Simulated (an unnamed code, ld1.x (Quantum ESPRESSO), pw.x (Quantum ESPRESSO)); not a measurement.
Equation-of-state test of one TM potential (scandium (Sc))

scandium, norm-conserving Troullier–Martins (Kleinman–Bylander form), made with ld1.x (Quantum ESPRESSO) 7.5 (PBEsol, scalar-relativistic). Core [Ar], reference 3d1 4s2 4p0. Waves: 4s (bound): rc 3.00 bohr; 4p (bound, empty): rc 2.85 bohr; 3d (bound): rc 1.70 bohr. Local part: all-electron potential smoothed inside 2.55 bohr (lloc = -1). Core correction: Bessel-smoothed model core inside 1.05 bohr.

Atomic tests: cutoffs needed: 55 Ry and 70 Ry (the cutoffs (Ry, on a coarse ladder) from which the occupation-weighted sum of valence levels, in a spherical-Bessel basis at the reference potential, stays within 10 and 1 mRy of its value at 400 Ry); ghost test: no extra level below or beside the all-electron valence levels (s, p, d, f tested) (spherical-Bessel basis up to 400 Ry, 20 bohr box); largest excitation error: -235 meV (all-electron minus pseudo) for 3d0 4s2 4p1, out of 7 test configurations.

Crystal test: fcc Sc in pw.x 7.5, no spin, 12³ k-points, Fermi–Dirac smearing 0.01 Ry, cutoffs 85/340 Ry. The reference is all-electron LAPW (unnamed code) with the same functional, mesh and smearing; V0 and B0 come from Birch–Murnaghan fits to the pressures at five volumes. Errors are pseudo minus all-electron; Δ is the rms difference of the E(V) curves that follow from these fits, minima aligned, over ±6 % about the mean V0. Mesh and smearing are coarse, so the numbers serve the comparison and aren't converged zero-temperature values; the lattice is a test structure that the element need not adopt.

```
V (Å³/atom)  P all-electron (GPa)  P pseudo (GPa)
     22.593                  2.97            2.69
     23.187                  1.42            1.07
     23.782                  0.02           -0.38
     24.377                 -1.24           -1.69
     24.971                 -2.38           -2.86
```

All-electron: a0 = 4.566 Å (V0 = 23.79 Å³/atom), B0 = 53.1 GPa.

Pseudopotential: mean pressure error (GPa): -0.39; a0 (Å): 4.555; a0 error (%): -0.24; B0 error (%): +6.1; Δ (meV/atom): 2.0. The logarithmic derivative shows an extra or strongly shifted pseudo pole above the reference energy (s near 0.50 Ry).

**Question.** At the middle volume, how do free energy and pressure move when the wave cutoff is lowered (ecutrho kept at four times it)?

**Answer.**

| cutoff (Ry) | shift of F (meV/atom) | shift of P (GPa) |
| --- | --- | --- |
| 38 | +1326.7 | -20.62 |
| 51 | +242.4 | -8.12 |
| 68 | +9.0 | -0.65 |

The run at the middle volume (72 k-points, 8 iterations) took about 11 s on one core of a shared host (Intel(R) Xeon(R) Platinum 8488C, 192 threads, 744 GiB, load 80).
